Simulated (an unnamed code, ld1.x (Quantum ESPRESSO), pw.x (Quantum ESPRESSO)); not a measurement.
# From atom to crystal: ultrasoft potential for hydrogen (H)

- Element: H
- Generator: ld1.x (Quantum ESPRESSO) 7.5
- Type: ultrasoft
- Functional: PBEsol
- Relativity: scalar-relativistic
- Frozen core: none
- Valence charge: 1
- Reference configuration: 1s1
- Partial waves: 1s (bound): rcut 1.50, rcutus 1.60 bohr; 1s channel at 0.25 Ry: rcut 1.50, rcutus 1.60 bohr; 2p channel at -0.15 Ry: rcut 1.15, rcutus 1.55 bohr
- Local potential: all-electron potential smoothed inside 1.55 bohr (lloc = -2)
- Core correction: none
- Augmentation charge: PSQ, radius 1.20 bohr

Atomic tests: cutoffs needed: 10 Ry and 15 Ry (the cutoffs (Ry, on a coarse ladder) from which the occupation-weighted sum of valence levels, in a spherical-Bessel basis at the reference potential, stays within 10 and 1 mRy of its value at 400 Ry); ghost test: no extra level below or beside the all-electron valence levels (s, p, d, f tested) (spherical-Bessel basis up to 400 Ry, 20 bohr box); lowest eigenvalue of the overlap operator: 0.90 (s channel).

Crystal test: diamond H in pw.x 7.5, no spin, 15³ k-points, Fermi–Dirac smearing 0.01 Ry, cutoffs 40/320 Ry. The reference is all-electron LAPW (unnamed code) with the same functional, mesh and smearing; V0 and B0 come from Birch–Murnaghan fits to the pressures at five volumes. Errors are pseudo minus all-electron; Δ is the rms difference of the E(V) curves that follow from these fits, minima aligned, over ±6 % about the mean V0. Mesh and smearing are coarse, so the numbers serve the comparison and aren't converged zero-temperature values; the lattice is a test structure that the element need not adopt.

```
V (Å³/atom)  P all-electron (GPa)  P pseudo (GPa)
      3.187                  5.27            6.10
      3.271                  2.49            3.24
      3.355                 -0.03            0.67
      3.439                 -2.30           -1.66
      3.523                 -4.34           -3.75
```

All-electron: a0 = 2.994 Å (V0 = 3.35 Å³/atom), B0 = 95.5 GPa.

Pseudopotential: mean pressure error (GPa): +0.70; a0 (Å): 3.001; a0 error (%): +0.24; B0 error (%): +0.2; Δ (meV/atom): 0.5. The largest radius (1.60 bohr) exceeds half the bond length (1.22 bohr), so the spheres overlap, which is one possible source of error among others.

Question: At the middle volume, how do free energy and pressure move when the wave cutoff is lowered (ecutrho held at 320 Ry)?

Answer:

```json
{"cutoff (Ry)": "18", "shift of F (meV/atom)": "+3.4", "shift of P (GPa)": "-0.61"}
{"cutoff (Ry)": "24", "shift of F (meV/atom)": "+0.5", "shift of P (GPa)": "-0.03"}
{"cutoff (Ry)": "32", "shift of F (meV/atom)": "+0.2", "shift of P (GPa)": "-0.03"}
```

The run at the middle volume (120 k-points, 5 iterations) took about 1.8 s on one core of a shared host (Neoverse-V1, 32 threads, 247 GiB, load 14).
